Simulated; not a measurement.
Relaxing AgCl3

Method: DFT PBE, scalar-relativistic, plane waves, PAW. Cutoff 420 eV, Γ-centred k mesh, Gaussian smearing, no spin polarisation in the final step.

AgCl3 was placed on the AlF3 structure type (R-3c, No. 167), with Ag in place of Al, Cl in place of F, at a guessed volume.

```yaml
crystal:
  lattice:
    - [3.31628, 1.91465, 5.58091]
    - [-3.31628, 1.91465, 5.58091]
    - [0.00000, -3.82931, 5.58091]
  atoms:
    - { symbol: Ag, position: [0.50000, 0.50000, 0.50000] }
    - { symbol: Ag, position: [0.00000, 0.00000, 0.00000] }
    - { symbol: Cl, position: [0.17750, 0.32250, 0.75000] }
    - { symbol: Cl, position: [0.75000, 0.17750, 0.32250] }
    - { symbol: Cl, position: [0.32250, 0.75000, 0.17750] }
    - { symbol: Cl, position: [0.82250, 0.67750, 0.25000] }
    - { symbol: Cl, position: [0.25000, 0.82250, 0.67750] }
    - { symbol: Cl, position: [0.67750, 0.25000, 0.82250] }
```

Cell and atoms relax at zero pressure; the relaxation can't lower the symmetry of the start.

Energies over the elements count from the elements' standard structures at the same level (Cl₂ as a molecule), with no empirical corrections.

Problem. Which crystal results?

Solution. It keeps R-3c (No. 167). The result has the AlF3 structure. Conventional cell: a = 6.571 Å, c = 16.716 Å. Ag has 6 Cl at 2.49 Å; Cl has 2 Ag at 2.49 Å.

Space group R-3c:H (No. 167). a = 6.571 Å, b = 6.571 Å, c = 16.716 Å, α = 90.00°, β = 90.00°, γ = 120.00°
```
atom site symmetry x y z
  Ag    6b       -3.  0.0000  0.0000  0.5000
  Cl   18e        .2  0.7076  0.6667  0.4167
```

Problem. What are its volume, energy, density and gap?

Solution. The volume per atom is 26.04 Å³ and the density is 3.41 g/cm³. The energy over the elements is -0.17 eV/atom. The gap on the 6×6×6 mesh is 0 eV (a metal).

The final run used a 6×6×6 mesh on its 8-atom cell and 0.10 eV smearing. For metals, differences of a few meV/atom aren't resolved. Symmetry constrained the relaxation, so the result can be a saddle point.

Cost: 3 runs of about 3 core-minutes in all, on Arm Neoverse V2 (shared hosts).